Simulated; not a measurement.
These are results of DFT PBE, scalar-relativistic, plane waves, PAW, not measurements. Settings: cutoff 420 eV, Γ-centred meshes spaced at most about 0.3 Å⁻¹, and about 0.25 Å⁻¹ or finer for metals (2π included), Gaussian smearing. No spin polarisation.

Temperature and zero-point effects are left out.

Two forms of Ta3F2 were relaxed alike.

1.

```yaml
crystal:
  lattice:
    - [2.91917, 0.00000, 0.00000]
    - [-1.45958, 2.52807, 0.00000]
    - [0.00000, 0.00000, 11.15290]
  atoms:
    - { symbol: Ta, position: [0.66667, 0.33333, 0.77261] }
    - { symbol: Ta, position: [0.33333, 0.66667, 0.22739] }
    - { symbol: Ta, position: [0.00000, 0.00000, 0.00000] }
    - { symbol: F, position: [0.33333, 0.66667, 0.64235] }
    - { symbol: F, position: [0.66667, 0.33333, 0.35765] }
```

2.

```yaml
crystal:
  lattice:
    - [-1.62036, 1.62036, 9.62843]
    - [1.62036, -1.62036, 9.62843]
    - [1.62036, 1.62036, -9.62843]
  atoms:
    - { symbol: Ta, position: [0.41292, 0.41292, 0.00000] }
    - { symbol: Ta, position: [0.58708, 0.58708, 0.00000] }
    - { symbol: Ta, position: [0.00000, 0.00000, 0.00000] }
    - { symbol: F, position: [0.31579, 0.31579, 0.00000] }
    - { symbol: F, position: [0.68421, 0.68421, 0.00000] }
```

Question: Which form is favoured at zero pressure, and by what margin per atom?

Answer: Cell 1 is lower, by 33 meV/atom. Cell 1 has space group P-3m1 (No. 164), 16.5 Å³/atom and no gap on its mesh; cell 2 has space group I4/mmm (No. 139), 20.2 Å³/atom and no gap. Counting F atoms around Ta (those within 1.25 times the shortest such distance or 1.15 times the sum of covalent radii, 1.27 where that leaves under three; a plus sign parts nearer from farther groups; the shortest distance is added where it exceeds 1.18 times the sum of covalent radii; a slash parts the counts of unlike sites), cell 1 has Ta 3/6+6 from 4.3 Å and cell 2 has Ta 1/8 from 4.2 Å. Both come from invented guesses. The lowest form computed isn't among them: it has space group P-1 (No. 2), 16.5 Å³/atom and lies 168 meV/atom below the best shown.

These runs have no spin–orbit coupling, which can matter for Ta. In P-3m1, I4/mmm an odd number of electrons in the primitive cell allows no gap without spin; a larger cell or a magnetic state could open one. A magnetic state wasn't ruled out in cells without spin, among them P-3m1, I4/mmm. Cells relaxed within their symmetry can be saddle points. Some candidate types were left out of the draw beforehand, so a known form may be missing.
